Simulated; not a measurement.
# LiPd: substituted relatives

Method: DFT PBEsol, scalar-relativistic, plane waves, PAW.

**1. The starting structure**

The structure is hexagonal, space group P-6m2 (No. 187). Conventional cell: a = 2.767 Å, b = 2.767 Å, c = 4.149 Å, α = 90.00°, β = 90.00°, γ = 120.00°. Around Li (site symmetry -6m2) lie 6 Pd at 2.62 Å and 6 Li at 2.77 Å. Around Pd (site symmetry -6m2) lie 6 Li at 2.62 Å and 6 Pd at 2.77 Å.

Coordinates:

```
CELL_PARAMETERS angstrom
2.76700 0.00000 0.00000
-1.38350 2.39629 0.00000
0.00000 0.00000 4.14900
ATOMIC_POSITIONS crystal
Li 0.66667 0.33333 0.00000
Pd 0.00000 0.00000 0.50000
```

Source of the structure: the Crystallography Open Database.

(A quick probe on a coarse mesh, which set the mesh and smearing, is not shown.)

**3. Full relaxation**

input.yaml

```yaml
crystal:
  lattice:
    - [2.7669990074, 0.0, 0.0]
    - [-1.3834995037, 2.3962914327, 0.0]
    - [0.0, 0.0, 4.149]
  atoms:
    - { symbol: Li, position: [0.6666666667, 0.3333333333, 0.0] }
    - { symbol: Pd, position: [0.0, 0.0, 0.5] }
basis:
  ecutwfc: 420
kpoints:
  mp_grid: { grid: [18, 18, 10] }
hamiltonian:
  xc: pbesol
scf:
  occupations: { method: gaussian, width: 0.1 }
output:
  forces: true
  stress: true
  eigenvalues: true
relax:
  adjacent_minimum: "off"
  f_tol: 0.005
  max_steps: 80
  cell: { stress_tol: 0.05 }
```

Q: Estimate wall time and peak memory on 1 thread of an x86-64 CPU, shared host.

About 55 s, with a peak of 0.44 GiB.
